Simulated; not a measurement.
Structures of B₄C: which is lowest?

Plane-wave DFT with scalar-relativistic PAW potentials, cutoff 420 eV, Γ-centred meshes chosen by cell and gap, Gaussian smearing with energies taken to zero width. Every cell was relaxed (cell and atoms) in a run of its own, within the symmetry of its start. Functional: PBE.

Relaxed structures (starts from databases or built by putting these elements on another compound's sites):
A. Fddd, 10 atoms in the computed cell, a = 4.724 Å, b = 6.947 Å, c = 9.159 Å; sites (symmetry × multiplicity) B 1 × 32, C 222 × 8; start: built
B. C2/c, 10 atoms in the computed cell, a = 4.187 Å, b = 7.795 Å, c = 4.283 Å, β = 109.0°; sites (symmetry × multiplicity) B 1 × 8 + 1 × 8, C 2 × 4; start: built
C. C2/m, 10 atoms in the computed cell, a = 7.275 Å, b = 4.419 Å, c = 4.749 Å, β = 109.7°; sites (symmetry × multiplicity) B 1 × 8 + m × 4 + m × 4, C 2 × 4; start: built

Problem. Rank them by energy. Could pressure change the order?

Solution.
```tsv
structure	group	E − E(lowest) (meV/atom)	V (Å³/atom)	gap on mesh (eV)
C	C2/m	0.0	7.19	0.00
A	Fddd	19.1	7.51	0.00
B	C2/c	180	6.61	0.00
```

C is lowest, 19 meV/atom under A. B is denser by 0.58 Å³/atom, so pressure favours it: ΔE/ΔV, with ΔE in eV and 1 eV/Å³ = 160.2 GPa, gives about 50 GPa for equal enthalpy if both cells were rigid; at such pressures compression changes ΔV much, so this is a scale only. Other structures may lie lower than all of these, and vibrations aren't counted.

Timing: 3 timed runs behind this (PBE cell relaxation; inputs of 10 atoms) took 2.9 to 5.5 min of wall time each, on one thread (processor not recorded). Launch command: `dft run input.yaml --threads 1 --pin off --max-ram 2560MiB --backend cpu --events-out ev --progress --plain --runs-dir out`. The program was a development build.
